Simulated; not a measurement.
## LuH3 under compression: one row to predict

It was reached by relaxing an invented guess, and it needn't be the stable form of this composition.

Theory: DFT PBE, scalar-relativistic, plane waves, PAW. Settings of the last relaxation (8-atom cell): 420 eV, 12×12×6 k points, Gaussian smearing of 0.10 eV, no spin polarisation.

```yaml
crystal:
  lattice:
    - [3.54681, 0.00000, 0.00000]
    - [-1.77340, 3.07163, 0.00000]
    - [0.00000, 0.00000, 6.38504]
  atoms:
    - { symbol: Lu, position: [0.33333, 0.66667, 0.25000] }
    - { symbol: Lu, position: [0.66667, 0.33333, 0.75000] }
    - { symbol: H, position: [0.00000, 0.00000, 0.25000] }
    - { symbol: H, position: [0.33333, 0.66667, 0.59234] }
    - { symbol: H, position: [0.33333, 0.66667, 0.90766] }
    - { symbol: H, position: [0.00000, 0.00000, 0.75000] }
    - { symbol: H, position: [0.66667, 0.33333, 0.40766] }
    - { symbol: H, position: [0.66667, 0.33333, 0.09234] }
```

The cell was set to several volumes, with shape and atoms relaxed at each where symmetry leaves them free. Pressure is positive in compression, and energies count from the lowest row. No row has a gap on its mesh.

```csv
row,V (Å³/atom),P (GPa),ΔE (meV/atom)
1,7.652,14.21,41.9
2,7.913,9.85,22.4
3,8.173,?,?
4,8.434,2.85,2.3
5,8.695,0.03,0.0
6,8.956,-2.44,2.0
7,9.217,-4.59,7.7
8,9.565,-7.04,20.4
```

Question: Find B = −V·ΔP/ΔV from rows 4 and 6 and from rows 1 and 2, and from the two its slope B′ and its value B0 at zero pressure.

Answer: Rows 4 and 6 give −(8.434 + 8.956)/2 × (-2.44 − (2.85))/(8.956 − 8.434) = 88.1 GPa at a mean pressure of 0.21 GPa. Rows 1 and 2 give −(7.652 + 7.913)/2 × (9.85 − (14.21))/(7.913 − 7.652) = 130.0 GPa at a mean pressure of 12.03 GPa. So B′ = (130.0 − 88.1)/(12.03 − (0.21)) = 3.54 and B0 = 88.1 − 3.54 × (0.21) = 87.4 GPa. A third-order Birch–Murnaghan fit to all the energies gives B0 = 87.8 GPa and B′ = 3.6.

Question: Estimate the pressure and energy of row 3.

Answer: From row 5, V0 = 8.695 × (1 + (0.03)/87.4) = 8.698 Å³/atom. Murnaghan's form P = (B0/B′)·[(V0/V)^B′ − 1] gives (87.4/3.54) × [(8.698/8.173)^3.54 − 1] = 6.09 GPa; the computed pressure is 6.10 GPa, so the estimate is off by -0.01 GPa. The work of compression from row 4, with the mean of the two pressures, gives ΔE = 2.3 + (6.09 + 2.85)/2 × (8.434 − 8.173)/160.2 × 1000 = 9.6 meV/atom (1 eV/Å³ = 160.2 GPa); the computed value is 9.5 meV/atom.

All volumes keep the k mesh of the relaxed cell. A later test with randomly moved atoms came back to the same energy, though modes that don't fit the test's cell weren't probed.

Wall times with 8 atoms in the input, where recorded: PBE cell relaxation (2 runs), 2.8 to 28 s each; PBE fixed-volume relaxation (7 runs), 18 to 20 s each. They ran on one thread of AMD EPYC 9R45 (Zen 5). Launch command: `dft run input.yaml --threads 1 --pin off --max-ram 2560MiB --backend cpu --events-out ev --progress --plain --runs-dir out`. The times give a sense of scale, and aren't a controlled comparison. The hosts were shared, and the program was a development build.
